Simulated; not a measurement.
Level of theory: DFT PBE, scalar-relativistic, plane waves, PAW. All cells share a 420 eV cutoff and Γ-centred k meshes spaced about 0.3 Å⁻¹ or finer (0.25 for metals, 2π included). No spin polarisation.

All energies are static (0 K, no zero-point motion).

Two forms of BiO5 were relaxed alike.

A.

```cif
data_structure
_symmetry_space_group_name_H-M 'Fmmm'
_symmetry_Int_Tables_number 69
_cell_length_a 4.2844
_cell_length_b 8.3276
_cell_length_c 11.7045
_cell_angle_alpha 90.000
_cell_angle_beta 90.000
_cell_angle_gamma 90.000
_cell_volume 417.60
loop_
_atom_site_label
_atom_site_type_symbol
_atom_site_symmetry_multiplicity
_atom_site_Wyckoff_symbol
_atom_site_fract_x
_atom_site_fract_y
_atom_site_fract_z
_atom_site_occupancy
Bi1 Bi 4 b 0.50000 0.00000 0.00000 1
O1 O 16 m 0.00000 0.57692 0.79132 1
O2 O 4 a 0.00000 0.00000 0.00000 1
```

B.

```cif
data_structure
_symmetry_space_group_name_H-M 'P4/nmm:1'
_symmetry_Int_Tables_number 129
_cell_length_a 3.7397
_cell_length_b 3.7397
_cell_length_c 12.4377
_cell_angle_alpha 90.000
_cell_angle_beta 90.000
_cell_angle_gamma 90.000
_cell_volume 173.95
loop_
_atom_site_label
_atom_site_type_symbol
_atom_site_symmetry_multiplicity
_atom_site_Wyckoff_symbol
_atom_site_fract_x
_atom_site_fract_y
_atom_site_fract_z
_atom_site_occupancy
Bi1 Bi 2 c 0.00000 0.50000 0.89192 1
O1 O 2 a 0.50000 0.50000 0.00000 1
O2 O 2 c 0.00000 0.50000 0.63285 1
O3 O 2 c 0.00000 0.50000 0.53535 1
O4 O 2 c 0.00000 0.50000 0.18438 1
O5 O 2 c 0.00000 0.50000 0.29267 1
```

Task: Which would you expect to be lower, and how large is the difference?

Result: B is lower, by 133 meV/atom. A has space group Fmmm (No. 69), 17.4 Å³/atom and no gap on its mesh; B has space group P4/nmm (No. 129), 14.5 Å³/atom and no gap. Counting O atoms around Bi (those within 1.25 times the shortest such distance or 1.15 times the sum of covalent radii; a plus sign parts nearer from farther groups), A has Bi 2+4 and B has Bi 4+4. A and B both hold O–O pairs. In A, Bi has 2 O at 2.14 Å and 4 O at 2.53 Å; O on a site of symmetry m is surrounded by 1 O at 1.28 Å, 2 O at 2.35 Å and 1 Bi at 2.53 Å; O on a site of symmetry mmm is surrounded by 2 Bi at 2.14 Å. In B, Bi has 4 O at 2.30 Å and 4 O at 2.81 Å; O on a site of symmetry -4m2 is surrounded by 4 Bi at 2.30 Å, 4 O at 2.64 Å and 4 O at 2.96 Å; O on a site of symmetry 4mm has 1 O at 1.21 Å; 3 more sites not described. Both come from trial cells of a structure search.

Weakly bound directions are ill-defined at this level, which has no dispersion term (Fmmm, P4/nmm), and this can change margins and order among such cells. These runs have no spin–orbit coupling, which can matter for Bi. In Fmmm an odd number of electrons in the primitive cell allows no gap without spin; a larger cell or a magnetic state could open one. A magnetic state wasn't ruled out in cells without spin, among them P4/nmm. B has imaginary phonons (to 255i cm⁻¹), so it is a saddle point at this level. Other cells relaxed within their symmetry can be saddle points.

Wall-clock times, where recorded: PBE cell relaxation (2 runs, 6 to 12 atoms), 3 to 7.1 min each on one thread; PBE phonon run, 12 min on 3 threads. They ran on AMD EPYC 7R43 (Zen 3). Launch command of the longest: `dft run input.yaml --threads 3 --pin off --max-ram 7680MiB --backend cpu --events-out ev --progress --plain --runs-dir out`. The times give a sense of scale, and aren't a controlled comparison. The hosts were shared with other jobs. The program was a development build.
